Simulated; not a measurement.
LaSi2: energy above given cell and pressure against volume ratio

Plane-wave density functional theory, PAW datasets, Gaussian smearing 0.05 eV: equation of state, the given cell scaled in volume with shape and atoms relaxed at each volume. The results are calculated, by an electronic-structure code.

The cell before it is scaled or strained (space group I4_1/amd, No. 141):
```
LaSi2
1.0
     -2.1656     2.1656     6.9553
      2.1656    -2.1656     6.9553
      2.1656     2.1656    -6.9553
La Si
2 4
Direct
  0.00000 0.00000 0.00000
  0.75000 0.25000 0.50000
  0.41510 0.41510 0.00000
  0.16510 0.66510 0.50000
  0.33490 0.83490 0.50000
  0.58490 0.58490 0.00000
```

Settings of every row: paw set soft_2; functional PBE; spin treatment none; moment partition spheres; spin axis none; wave cutoff 420 eV; k mesh 10x10x10; symmetry use detected.

Atom hubbard u: 0 on all atoms.

```csv
row,volume ratio,V (Å³/atom),energy above given cell (meV per atom),pressure (GPa)
1,0.945,20.551,17.94,5.011
2,0.96,20.877,9.29,3.503
3,0.98,21.312,2.28,1.669
4,1,21.747,0,0.02
5,1.02,22.182,?,?
6,1.04,22.617,7.73,-2.789
7,1.07,23.269,22.76,-4.512
8,1.1,23.922,43.94,-5.87
```

Question: what energy above given cell and pressure should row 5 give?

Worked fit of energy above given cell. Take u = (V_r/V)^(2/3) − 1 with V_r = 21.747 Å³ an atom, which is twice the finite (Eulerian) strain; such expansions in the strain, on which the Birch-Murnaghan equation of state is built, carry the rest volume and the bulk modulus. The shown rows have u = 0.03843, 0.02759, 0.01356, 0, -0.02581, -0.0441, -0.06157. Least squares give energy above given cell = 0.017 + 3.04 × u + 11909 × u² + 4309 × u³ meV per atom; a parabola predicts inner rows, each left out in turn, worse (root mean square 0.17 against 0.1 meV per atom). The rows lie off it by -0.03, 0.03, 0.02, -0.02, -0.07, 0.09, -0.03 (root mean square 0.049 meV per atom). Its lowest point lies at u = -0.0001, or V = 21.75 Å³ an atom, and the curvature there gives the bulk modulus with shape and atoms relaxed, B = (4/9)(1 + u)² E″(u)/V = 77.9 GPa. The withheld row has u = -0.01312, so the fit gives 0.017 + 3.04 × (-0.01312) + 11909 × (-0.01312)² + 4309 × (-0.01312)³ = 2.02 meV per atom.

The calculation gave 1.96 meV per atom. The fit lies 0.06 meV per atom (3.1 % of the value, 0.14 % of the column's range) above it; its largest miss of a shown row is 0.09 meV per atom.

Worked fit of pressure. Take u = (V_r/V)^(2/3) − 1 with V_r = 21.747 Å³ an atom, which is twice the finite (Eulerian) strain; such expansions in the strain, on which the Birch-Murnaghan equation of state is built, carry the rest volume and the bulk modulus. The shown rows have u = 0.03843, 0.02759, 0.01356, 0, -0.02581, -0.0441, -0.06157. Least squares give pressure = 0.0068 + 117.126 × u + 347.17 × u² GPa; a straight line predicts inner rows, each left out in turn, worse (root mean square 0.31 against 0.022 GPa). The rows lie off it by -0.010, 0.000, 0.010, 0.013, -0.004, -0.029, 0.019 (root mean square 0.015 GPa). The pressure vanishes at u = -0.0001, or V = 21.75 Å³ an atom, and there the bulk modulus with shape and atoms relaxed is B = −V dP/dV = (2/3)(1 + u) dP/du = 78.1 GPa. The withheld row has u = -0.01312, so the fit gives 0.0068 + 117.126 × (-0.01312) + 347.17 × (-0.01312)² = -1.470 GPa.

The calculation gave -1.457 GPa. The fit lies 0.013 GPa (0.12 % of the column's range) below it; its largest miss of a shown row is 0.029 GPa.

Wall time of the runs with 6 atoms in the input, where recorded: PBE fixed-volume relaxation (7 runs), 28 to 45 s each; PBE single point, 42 s. They ran on 4 threads of Intel Xeon Platinum 8488C (Sapphire Rapids). Launch command: `dft run input.yaml --threads 4 --pin off --max-ram 8192MiB --backend cpu --events-out ev --progress --plain --runs-dir out`. This isn't a like-for-like benchmark. The hosts were shared with other jobs. The program was a development build.
